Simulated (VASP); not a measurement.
# BeS in VASP 6.6.1, single-point calculation

INCAR

```
ISIF = 2
ISMEAR = 0
SIGMA = 0.01
IBRION = -1
ENCUT = 520
LASPH = .TRUE.
PREC = High
EDIFF = 1E-7
NBANDS = 16
LREAL = .FALSE.
NSW = 0
METAGGA = MS2
LWAVE = .FALSE.
LCHARG = .FALSE.
NELM = 120
```

KPOINTS

```
KPOINTS created by Atomic Simulation Environment
0
Gamma
12 12 4
0 0 0
```

POSCAR

```
Be S
 1.0000000000000000
     3.4341094034021240    0.0000000000000000   -0.0000000000000000
    -1.7170547017010620    2.9740259827212623    0.0000000000000000
     0.0000000000000000    0.0000000000000000    5.6603620446649714
 Be  S
   2   2
Cartesian
 -0.0000000000000000  1.9826839884808414  0.0028707968597510
  1.7170547017010613  0.9913419942404207  2.8330518191922356
 -0.0000000000000000  1.9826839884808414  2.1197649698896135
  1.7170547017010613  0.9913419942404207  4.9499459922220987
```

The recommended PBE PAW datasets give the neutral cell 16 valence electrons.

Command

```
mpirun -np 1 vasp_std
```

Question: How does this run end, and what does it give?

Answer: It converged. Results: gap between bands v and c on the k mesh 4.17 eV; least direct gap on the k mesh 5.69 eV; pressure -1.4 GPa. Band v is the last that the valence electrons fill when counted band by band, and c is the next.

OSZICAR

```
N       E                     dE             d eps       ncg     rms          rms(c)
DAV:   1     0.216073888089E+02    0.21607E+02   -0.60036E+03  1824   0.785E+02
DAV:   2    -0.430092762605E+02   -0.64617E+02   -0.57899E+02  2664   0.154E+02
DAV:   3    -0.467147901763E+02   -0.37055E+01   -0.36854E+01  2528   0.393E+01
DAV:   4    -0.467506801469E+02   -0.35890E-01   -0.35880E-01  2272   0.480E+00
DAV:   5    -0.467513335763E+02   -0.65343E-03   -0.65339E-03  2488   0.604E-01    0.125E+01
DAV:   6    -0.320812001049E+02    0.14670E+02   -0.27866E+00  1824   0.158E+01    0.549E+00
DAV:   7    -0.321651419716E+02   -0.83942E-01   -0.31458E-01  2336   0.406E+00    0.230E+00
DAV:   8    -0.322020981419E+02   -0.36956E-01   -0.66096E-02  2328   0.207E+00    0.103E+00
DAV:   9    -0.322043039327E+02   -0.22058E-02   -0.58217E-03  2344   0.626E-01    0.197E-01
DAV:  10    -0.322045190021E+02   -0.21507E-03   -0.36902E-03  2336   0.354E-01    0.215E-01
DAV:  11    -0.322046274271E+02   -0.10842E-03   -0.28987E-04  2616   0.131E-01    0.931E-02
DAV:  12    -0.322046409050E+02   -0.13478E-04   -0.35241E-05  2368   0.440E-02    0.157E-02
DAV:  13    -0.322046423279E+02   -0.14228E-05   -0.21741E-06  2568   0.977E-03    0.164E-03
DAV:  14    -0.322046430365E+02   -0.70862E-06   -0.21938E-07  1872   0.436E-03    0.204E-03
DAV:  15    -0.322046429651E+02    0.71334E-07   -0.98815E-09  1640   0.819E-04
   1 F= -.32204643E+02 E0= -.32204643E+02  d E =-.240034E-37
```

Standard output (part)

```
POSCAR found type information on POSCAR BeS
 POSCAR found :  2 types and       4 ions
 LDA part: xc-table for (None), standard interpolation
 POSCAR, INCAR and KPOINTS ok, starting setup
 WAVECAR not read
 entering main loop
```

On sound settings PBEsol gives a gap of 3.51 eV on its mesh and a pressure of -1.7 GPa for the intended cell.

Time and hardware: the VASP run behind this (4 atoms in its input) took 86 s of wall time on one MPI rank of Intel Xeon 6975P-C. The host was shared with other jobs.
